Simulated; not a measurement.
An input:

```yaml
crystal:
  lattice:
    - [2.5629259694, 0.0, 0.0]
    - [0.0, 2.5629259694, 0.0]
    - [0.0, 0.0, 2.5629259694]
  atoms:
    - { symbol: Mo, position: [0.0, 0.0, 0.0] }
hamiltonian:
  xc: revpbe
  pseudopotentials:
    kind: paw
    paw:
      Mo: "pseudopotentials/Mo.paw"
basis:
  ecutwfc: 420
  fft_grid_basis: typed
kpoints:
  mp_grid: { grid: [12, 12, 12], shift: [0, 0, 0] }
magnetization:
  spin_polarized: false
scf:
  occupations: { method: fermi_dirac, width: 0.1 }
relax:
  max_steps: 60
  f_tol: 0.01
  cell: {}
output:
  write_density: true
  write_potential: true
  elf: true
  volumetric_format: npy
```

and its output:

```
Engine: dft, aarch64-unknown-linux-gnu
Pseudopotentials: kind: paw
Pseudopotential: Mo, paw, valence charge 14, recommended cutoff 420 eV (normal) 
Functional definition: revPBE
  parameter kappa = 1.245
  parameter beta = 0.06672455060314922
  exchange = pbe_x(kappa = kappa, mu = beta*pi^2/3)
  correlation = pbe_c(beta = beta)
Crystal: 1 atoms, lattice volume = 16.835 Å³
Basis set: ecut = 420 eV, 341 PW (Γ), exchange–correlation on 36×36×36 points (8 copies of the dense FFT grid, shifted against one another)
Bands: 11, of which v1, the nominal top of the filled ones, is band 7 counted from 1 (6 counted from 0)
Symmetry: 48 space group operations
Space group: Pm-3m (ITA 221), of the structure as read, at distance tolerance 2.6e-5 Å
k-points: 84 of 1728
Non-local potential: Mo, projectors of the file, l = 0: 3, l = 1: 2, l = 2: 2, l = 3: 1
PAW form: soft (Blöchl's): semilocal exchange-correlation on the pseudo side does not see the compensation charge
PAW frozen core: Mo, regenerated for the run's functional, and the local potential with it (the file was generated under x = pbe(κ = 0.804, μ = 0.2195149727645171), c = pbe(β = 0.06672455060314922))
PAW one-centre angular grid: Mo, 590 points (default); XC on 64 Gauss nodes
Initial density: superposition of atomic densities (neutral atoms: chi_scale 0, normalization atom), corrected by the library's trained network
Initial wavefunctions: pseudopotential atomic-orbital guess
Functional: x = revpbe(κ = 1.245, μ = 0.2195149727645171), c = pbe(β = 0.06672455060314922)
SCF iter   1: F=—  HF=-4959.848105 eV  |F-HF|=—  |Δ(HF+E_count)|=         —  Δρ=4.52e-3  dr2=1.21e-3  ethr=1.77e-3  ⟨swp⟩=5.0  Hψ=5421  notcnv=0
SCF iter   2: F=—  HF=-4959.848268 eV  |F-HF|=—  |Δ(HF+E_count)|=   1.63e-4  Δρ=2.69e-3  dr2=4.16e-4  ethr=8.65e-6  ⟨swp⟩=1.8  Hψ=1795  notcnv=0
SCF iter   3: F=—  HF=-4959.848503 eV  |F-HF|=—  |Δ(HF+E_count)|=   2.35e-4  Δρ=3.91e-4  dr2=2.45e-5  ethr=2.97e-6  ⟨swp⟩=1.4  Hψ=1020  notcnv=0
SCF iter   4: F=—  HF=-4959.848510 eV  |F-HF|=—  |Δ(HF+E_count)|=   7.01e-6  Δρ=9.54e-5  dr2=3.14e-7  ethr=1.75e-7  ⟨swp⟩=2.9  Hψ=1523  notcnv=0
iter 5 did not close the SCF: its close was put off for the readings that it lacked (scf_convergence_deferred on its scf_iter line)
SCF iter   5: F=-4959.848510 eV  HF=-4959.848510 eV  |F-HF|=5.29e-8  |Δ(HF+E_count)|=   3.28e-7  Δρ=2.33e-5  dr2=7.10e-8  ethr=2.25e-9  ⟨swp⟩=2.0  Hψ=1512  notcnv=0
SCF iter   6: F=-4959.848510 eV  HF=-4959.848510 eV  |F-HF|=1.01e-9  |Δ(HF+E_count)|=   2.31e-8  Δρ=3.56e-6  dr2=1.24e-9  ethr=5.07e-10  ⟨swp⟩=5.0  Hψ=4870  notcnv=0
SCF 1 converged in 6 iterations: F = -4959.848510 eV  dr2 = 1.24e-9
...
iter 1 solved again at ethr=3.14e-8 eV; its pass at ethr=3.10e-3 eV (dr2=4.39e-6 eV) is discarded
SCF iter   1: F=—  HF=-4959.885494 eV  |F-HF|=—  |Δ(HF+E_count)|=         —  Δρ=1.97e-4  dr2=5.93e-7  ethr=3.14e-8  ⟨swp⟩=3.3  Hψ=8125  notcnv=0
SCF iter   2: F=—  HF=-4959.885536 eV  |F-HF|=—  |Δ(HF+E_count)|=   4.21e-5  Δρ=9.60e-5  dr2=1.20e-7  ethr=4.23e-9  ⟨swp⟩=2.0  Hψ=1445  notcnv=0
SCF iter   3: F=—  HF=-4959.885538 eV  |F-HF|=—  |Δ(HF+E_count)|=   2.80e-6  Δρ=9.55e-6  dr2=5.74e-9  ethr=8.59e-10  ⟨swp⟩=2.3  Hψ=1521  notcnv=0
SCF iter   4: F=—  HF=-4959.885538 eV  |F-HF|=—  |Δ(HF+E_count)|=   2.16e-8  Δρ=3.00e-6  dr2=2.44e-10  ethr=4.10e-11  ⟨swp⟩=2.3  Hψ=1444  notcnv=0
SCF iter   5: F=-4959.885538 eV  HF=-4959.885538 eV  |F-HF|=3.46e-11  |Δ(HF+E_count)|=   2.12e-9  Δρ=4.19e-7  dr2=5.26e-12  ethr=1.00e-12  ⟨swp⟩=4.0  Hψ=3987  notcnv=0
SCF 6 converged in 5 iterations: F = -4959.885538 eV  dr2 = 5.26e-12
relax step   6: F+E_penalty+E_count = -4959.88553842 eV  Δ(F+E_penalty+E_count) = -3.059e-4 eV  max|allowed force component| = 0.000e0 eV/Å  Δτ_max = 0.0000 Å  P = -0.013 GPa  Ω = 17.856 Å³  stress off target by 1.28e-2 GPa  SCF on the basis re-selected at this cell (its energy is not comparable with the rows above)  (5 SCF iters)
basis re-selected at this cell: Δ(F+E_penalty+E_count) = -3.059e-4 eV, ΔP = -0.013 GPa vs the last step (what re-selecting the basis moved, of the pressure what is left beyond the Pulay correction that the steps carried, after the strain that the cell walked since its last selection, with what the two solves' SCF thresholds leave and, on support functions, any second-order correction that the steps lacked; it is no measure of the basis error at this ecutwfc). This SCF's stress stands 1.28e-2 GPa from its target on what of the cell is left free (relax.cell.stress_tol is 5.00e-2 GPa) and its largest allowed force component is 0.00e0 eV/Å (relax.f_tol is 1.00e-2 eV/Å): within both
SCF converged after 5 iterations
Free energy (F): -4959.885538 eV
Harris-Foulkes:  -4959.885538 eV  (|F-HF|=3.46e-11)
Internal energy: -4959.852708 eV  (E = F + TS)
E sigma→0 (E₀):  -4959.869123 eV
Entropy (-TS):   -0.032830 eV (-32.830 meV/atom)
Fermi energy:    17.915550 eV
--- Per-component energies (eV) ---
  E_band       = -94.823624
  E_kinetic    = 440.698128
  E_local      = -939.013951  (includes V_loc(G=0)·N_el)
  E_nonlocal   = 144.129571
  E_hartree    = 315.685056
  E_xc         = -182.697166
  E_vxc        = -227.731212  (∫ρ·V_xc dr)
  E_paw        = -3206.719673  (= ΣΔE_a)
  E_vpaw       = -144.276303  (= ΣTr[D̂ρ^β])
  E_aug_tail   = 0.000046  (compensation charges beyond the density's cutoff)
  E_ewald      = -1531.869131
  E_core_change = -0.065588  (= ΣΔE_core)
  E_smearing   = -0.032830  (= −TS)
  E_closure    = -0.000000  (closes the sum)
  Σ components = -4959.885538   (vs F -4959.885538, Δ=0.00e0)
--- Forces (eV/Å), atoms counted from 1 ---
  atom   1  Mo     0.00000000    -0.00000000    -0.00000000
  max |Σ_I F_I| component: 1.23e-32 eV/Å
--- Stress (GPa, compression-positive) ---
       -0.012831      -0.000000       0.000000
       -0.000000      -0.012831      -0.000000
        0.000000       0.000000      -0.012831
  P = ⅓ Tr σ = -0.0128 GPa (-0.128 kbar)
--- Band table (eV; the first three rows and the last of 84) ---
  k-point 0: bands = ["-43.1394", "-16.4445", "-16.4445", "-16.4445", "11.5745", "13.8963", "13.8963", "21.7117", "21.7117", "21.7117", "33.2819"]
  k-point 1: bands = ["-43.1272", "-16.5456", "-16.4359", "-16.4359", "11.7808", "13.9486", "14.1281", "21.4312", "21.4312", "21.7321", "32.2533"]
  k-point 2: bands = ["-43.0936", "-16.8162", "-16.4125", "-16.4125", "12.3131", "14.0951", "14.8299", "20.7429", "20.7429", "21.7884", "30.3043"]
  k-point 83: bands = ["-42.6001", "-17.4669", "-17.4669", "-17.4669", "14.3484", "14.3484", "14.3484", "24.0795", "24.0795", "25.7175", "30.5354"]
--- Relaxed structure (5 steps of the walk, 5 accepted, 1 SCFs on fresh bases) ---
  F+E_penalty+E_count = -4959.88553842 eV   max|allowed force component| = 0.000e0 eV/Å   (the final SCF, on the basis selected at the relaxed cell)
  cell:  # Å, volume = 17.8560 Å³
    - [2.6137321684858437, -3.0804848225068756e-33, 5.1257822999056115e-34]
    - [-3.0804848225068756e-33, 2.6137321684858437, -6.419766481290786e-35]
    - [-1.0030885127016851e-36, -6.419766481290786e-35, 2.6137321684858437]
  atoms:
    - { symbol: Mo, position: [0.0, 0.0, 0.0] }
```

Time and hardware: the revPBE relaxation behind this needed 3.6 s of wall time on 2 threads (processor not recorded). The program was a development build.
